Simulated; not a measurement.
The cell is AlB3P4, ordered on the zincblende lattice (P-43m) with 8 atoms a cell; cell and atoms were relaxed with r2SCAN. The symmetry is P-43m (No. 215, cubic); conventional cell a = 4.803 Å, 13.85 Å³ an atom. B is surrounded by 4 P at 2.04 Å; P is surrounded by 3 B at 2.04 Å and 1 Al at 2.23 Å; Al is surrounded by 4 P at 2.23 Å.

```
CELL_PARAMETERS angstrom
4.80309 0.00000 0.00000
0.00000 4.80309 0.00000
0.00000 0.00000 4.80309
ATOMIC_POSITIONS crystal
B 0.50000 0.00000 0.00000
P 0.76786 0.23214 0.23214
B 0.00000 0.50000 0.00000
P 0.23214 0.76786 0.23214
B 0.00000 0.00000 0.50000
P 0.23214 0.23214 0.76786
Al 0.50000 0.50000 0.50000
P 0.76786 0.76786 0.76786
```

The questions ask for values computed with a plane-wave code on this geometry. All values are calculated for a non-magnetic cell, which may be hypothetical.

Given (6×6×6 mesh): The PBE gap is indirect, 0.98 eV (Γ to Γ–X (0.33 of the way from Γ)), below the direct gap of 1.01 eV at Γ.

(1) Estimate the gap with HSE06 on 4×4×4.

(2) How does the gap change from PBE to PBE0 (4×4×4)?

(3) Roughly how does the cost of the HSE06 run (4×4×4) compare with r2SCAN's (6×6×6)?

Answers

(1) The HSE06 gap is indirect, 1.68 eV (Γ to Γ–X (0.33 of the way from Γ)), below the direct gap of 1.74 eV at Γ. The gap differs by +0.70 eV from PBE's.

(2) With PBE0 the valence top lies at Γ and the conduction bottom at Γ–X (0.33 of the way from Γ), 2.36 eV higher; the smallest vertical gap, at Γ, is 2.43 eV. The gap differs by +1.38 eV from PBE's.

(3) About 8 times as much (2.4 core-minutes against 17 core-seconds, on 4 threads of Arm Neoverse V1, with other jobs on the host).

Where an edge lies off the special points, it is a point of the mesh or the k point where a search put PBE's edge or least direct gap, reused for the other functionals, whose own edges may lie a little apart.

The meshes of the hybrids are coarse, so their gaps aren't converged to the digits shown.
